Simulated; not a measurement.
# 4 guesses for Sn₃Ru and where they end

Level of theory: DFT PBE, scalar-relativistic, plane waves, PAW. All cells share a 420 eV cutoff and Γ-centred k meshes spaced at most about 0.3 Å⁻¹ (about 0.25 or finer for metals, 2π included). Collinear spin in cells that started with moments and kept them past the coarse steps, no spin elsewhere.

Each guess was relaxed in cell and atoms at zero pressure, within the symmetry of its start. Temperature and zero-point effects are left out. Coordination counts all near atoms (those within 1.25 times the shortest distance at each site; a plus sign parts nearer from farther groups).

```json
{"guess": "1", "made from": "Rb3Cd type", "start group": "Fm-3m", "V start (Å³/atom)": "32.5", "end group": "Fm-3m (BiF3 (D0_3))", "V end (Å³/atom)": "21.7", "coordination at the end": "Sn 8+6, Ru 8+6", "gap on mesh (eV)": "0", "largest moment (μB)": "-", "E over the lowest end (meV/atom)": "48"}
{"guess": "2", "made from": "random cell", "start group": "Pm-3m", "V start (Å³/atom)": "26.4", "end group": "Pm-3m (ReO3)", "V end (Å³/atom)": "34.4", "coordination at the end": "Sn 2, Ru 6", "gap on mesh (eV)": "0", "largest moment (μB)": "0.7", "E over the lowest end (meV/atom)": "0"}
{"guess": "3", "made from": "Fe3Pt type", "start group": "P4/mmm", "V start (Å³/atom)": "25.6", "end group": "?", "V end (Å³/atom)": "?", "coordination at the end": "?", "gap on mesh (eV)": "?", "largest moment (μB)": "?", "E over the lowest end (meV/atom)": "?"}
{"guess": "4", "made from": "Ho3In type", "start group": "Pm-3m", "V start (Å³/atom)": "27.2", "end group": "Pm-3m (Cu3Au (L1_2))", "V end (Å³/atom)": "21.9", "coordination at the end": "Sn 12, Ru 12", "gap on mesh (eV)": "0", "largest moment (μB)": "-", "E over the lowest end (meV/atom)": "124"}
```

Guess 3 as it starts:

```xyz
4
Lattice="4.7793 0.0000 0.0000 0.0000 4.7793 0.0000 0.0000 0.0000 4.4878" Properties=species:S:1:pos:R:3 pbc="T T T"
Sn    0.0000    2.3897    0.0000
Sn    2.3897    0.0000    0.0000
Sn    0.0000    0.0000    2.2439
Ru    2.3897    2.3897    2.2439
```

Q: Predict the end of this guess and its energy over the lowest end.

A: It ends in Sn and Ru ordered on bcc sites, space group P4/mmm (No. 123), with a = 4.869 Å, c = 3.708 Å, 22.0 Å³/atom and no gap, with moments up to 0.0 μB. It lies 116 meV/atom over the lowest end, above guess 1 and below guess 4. Counting all near atoms, this end has Sn 8+6, Ru 8+6 and the lowest (guess 2) has Sn 2, Ru 6.

```yaml
crystal:
  lattice:
    - [4.86868, 0.00000, 0.00000]
    - [0.00000, 4.86868, 0.00000]
    - [0.00000, 0.00000, 3.70841]
  atoms:
    - { symbol: Sn, position: [0.00000, 0.50000, 0.00000] }
    - { symbol: Sn, position: [0.50000, 0.00000, 0.00000] }
    - { symbol: Sn, position: [0.00000, 0.00000, 0.50000] }
    - { symbol: Ru, position: [0.50000, 0.50000, 0.50000] }
```

Formation energies are uncorrected and refer to the elements' standard structures at the same level. The references include grey tin.

Q: Is the lowest end bound against the elements?

A: No: its formation energy is +0.32 eV/atom. The separate elements lie lower, so it is unstable against them.

For metals, differences of a few meV/atom aren't resolved. The magnetic state reached may not be the lowest. Cells relaxed within their symmetry can be saddle points. A lower structure may well exist outside this small set. Some types were kept out of the candidates beforehand, so the set may lack a known form.

Cost: 4 of the runs behind this (PBE cell relaxation; inputs of 4 atoms) took 35 s to 8.9 min of wall time each, on one thread of Arm Neoverse V2. Launch command: `dft run input.yaml --threads 1 --pin off --max-ram 2560MiB --backend cpu --events-out ev --progress --plain --runs-dir out`. The hosts were shared with other jobs. The program was a development build.
